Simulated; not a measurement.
The calculation used an electronic-structure code, DFT PBE, scalar-relativistic, plane waves, PAW. Settings: cutoff 420 eV, Γ-centred meshes spaced at most about 0.3 Å⁻¹ (2π included), Gaussian smearing. No spin polarisation.

Temperature and zero-point effects are left out.

Two forms of Li2BeS2 were relaxed alike.

A.

```xyz
5
Lattice="3.7528 0.0000 0.0000 -1.8764 3.2500 0.0000 0.0000 0.0000 6.7566" Properties=species:S:1:pos:R:3 pbc="T T T"
Li    0.0000    0.0000    2.7567
Li    0.0000    2.1667    5.4388
Be    0.0000    2.1667    1.1807
S     0.0000    0.0000    0.2745
S     0.0000    2.1667    3.1664
```

B.

```xyz
5
Lattice="3.2180 -1.8488 0.0000 3.2180 1.8488 0.0000 -0.1098 0.0000 6.1480" Properties=species:S:1:pos:R:3 pbc="T T T"
Li    0.3939    0.0000    2.6087
Li    2.5541    0.0000    4.5093
Be    4.6897    0.0000    1.0588
S     0.3949    0.0000    0.2985
S     4.6896    0.0000    3.1872
```

Question: Which is lower in energy, and by how much?

Answer: B is lower, by 104 meV/atom. A has space group P3m1 (No. 156), 16.5 Å³/atom and a gap of 2.76 eV on its mesh; B has space group Cm (No. 8), 14.6 Å³/atom and a gap of 3.43 eV. Counting S atoms around Be and Li (those within 1.25 times the shortest such distance or 1.15 times the sum of covalent radii, 1.27 where that leaves under three; a plus sign parts nearer from farther groups; a slash parts the counts of unlike sites), A has Li 1+3/3+1, Be 1+3 and B has Li 4/3+3, Be 4. The denser one is the lower, and pressure would at first widen the difference. In A, Li on its first site has 3 S at 2.21 Å, 1 S at 2.48 Å and 3 Be at 2.68 Å; Be has 1 S at 1.99 Å, 3 S at 2.35 Å, 1 Li at 2.50 Å and 3 Li at 2.68 Å; around S on its first site lie 3 Be at 2.35 Å, 1 Li at 2.48 Å and 3 Li at 2.69 Å; 2 more sites not described. In B, around Li on its first site lie 4 S at 2.22–2.31 Å, 3 Be at 2.64 Å and 3 Li at 2.85–2.88 Å; Be has 1 S at 2.13 Å, 3 S at 2.27 Å and 3 Li at 2.64 Å; around S on its first site lie 3 Be at 2.27 Å, 1 Li at 2.31 Å, 2 Li at 2.84 Å and 1 Li at 2.98 Å; 2 more sites not described. Origin: A, invented; B, invented, then shaken at random and relaxed again. Shaken at random and relaxed again, A falls into B, 104 meV/atom lower, so it is a saddle point or a shallow minimum.

Kohn–Sham gaps at this level usually fall short of measured ones. Cells without such a test can be saddle points.
